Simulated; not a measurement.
All numbers below come from DFT PBE, scalar-relativistic, plane waves, PAW. Cutoff 420 eV, Γ-centred meshes of about 0.25 Å⁻¹ or finer for metals and 0.3 Å⁻¹ for insulators (2π included), Gaussian smearing. These runs have no spin polarisation.

All energies are static (0 K, no zero-point motion).

Compare these two cells of TaNb₂O₅, each relaxed at this level.

A.

```
CELL_PARAMETERS angstrom
1.89790 -4.76620 0.00000
1.89790 4.76620 0.00000
0.00000 0.00000 11.48374
ATOMIC_POSITIONS crystal
Ta 0.80941 0.19059 0.25000
Ta 0.19059 0.80941 0.75000
Nb 0.13506 0.86494 0.02917
Nb 0.13506 0.86494 0.47083
Nb 0.86494 0.13506 0.52917
Nb 0.86494 0.13506 0.97083
O 0.95582 0.04418 0.13644
O 0.95582 0.04418 0.36356
O 0.04418 0.95582 0.63644
O 0.04418 0.95582 0.86356
O 0.32327 0.67673 0.90467
O 0.67673 0.32327 0.40467
O 0.67673 0.32327 0.09533
O 0.32327 0.67673 0.59533
O 0.74918 0.25082 0.75000
O 0.25082 0.74918 0.25000
```

B.

```
CELL_PARAMETERS angstrom
4.56411 -2.09533 0.00000
4.56411 2.09533 0.00000
-4.48224 0.00000 4.90785
ATOMIC_POSITIONS crystal
Ta 0.00000 0.00000 0.00000
Nb 0.18792 0.18792 0.59859
Nb 0.81208 0.81208 0.40141
O 0.50000 0.50000 0.00000
O 0.69820 0.69820 0.61364
O 0.30180 0.30180 0.38636
O 0.90639 0.90639 0.19454
O 0.09361 0.09361 0.80546
```

**Question.** Which is lower in energy, and by how much?

**Answer.** B is lower, by 68 meV/atom. A has space group Cmcm (No. 63), 13.0 Å³/atom and no gap on its mesh; B has space group C2/m (No. 12), 11.7 Å³/atom and no gap. Counting O atoms around Nb and Ta (those within 1.25 times the shortest such distance or 1.15 times the sum of covalent radii; a plus sign parts nearer from farther groups), A has Ta 4+2, Nb 5 and B has Ta 6, Nb 6. The denser one is the lower, and pressure would at first widen the difference. In A, Ta is surrounded by 4 O at 1.91–1.98 Å, 2 O at 2.18 Å, 2 Nb at 3.25 Å and 4 Nb at 3.58 Å; Nb has 4 O at 2.08–2.11 Å, 1 O at 2.29 Å, 1 Nb at 2.66 Å, 1 O at 2.77 Å, 2 Nb at 2.98 Å, 1 Ta at 3.25 Å and 2 Ta at 3.58 Å; around O on a site of symmetry m lie 1 Ta at 1.91 Å and 2 Nb at 2.09–2.11 Å; 2 more sites not described. In B, Ta has 2 O at 1.97 Å, 4 O at 2.10–2.15 Å and 6 Nb at 3.06–3.09 Å; around Nb lie 6 O at 2.06–2.25 Å, 1 Nb at 2.72 Å, 3 Ta at 3.06–3.09 Å and 2 Nb at 3.07 Å; around O on a site of symmetry 2/m lie 2 Ta at 2.10 Å and 2 Nb at 2.23 Å; 2 more sites not described. Both come from trial cells of a structure search, whose lowest cell (Cm, 11.9 Å³/atom) lies 14 meV/atom below the lower of the two.

Spin–orbit coupling, which can matter for Ta, is left out. In C2/m an odd number of electrons in the primitive cell allows no gap without spin; a larger cell or a magnetic state could open one. Trial moments fell under 0.15 μB along the way in Cmcm and C2/m; another start might hold them. With atoms moved at random, B (by 14 meV/atom) fell into a lower structure. A had no clear such test and can be a saddle point. Some types were kept out of the candidates beforehand, so the set may lack a known form.

Wall times, where recorded: PBE single point (4 runs, 8 to 16 atoms), 37 s to 2.3 min each on one thread; PBE cell relaxation (3 runs, 8 to 16 atoms), 3 to 12 min each on one thread; PBE phonon run, 58 min on 3 threads. They ran on Intel Xeon at 2.7 GHz. Launch command of the longest: `dft run input.yaml --threads 3 --pin off --max-ram 7680MiB --backend cpu --events-out ev --progress --plain --runs-dir out`. This isn't a like-for-like benchmark. The hosts were shared, so the times are rough. The program was a development build.
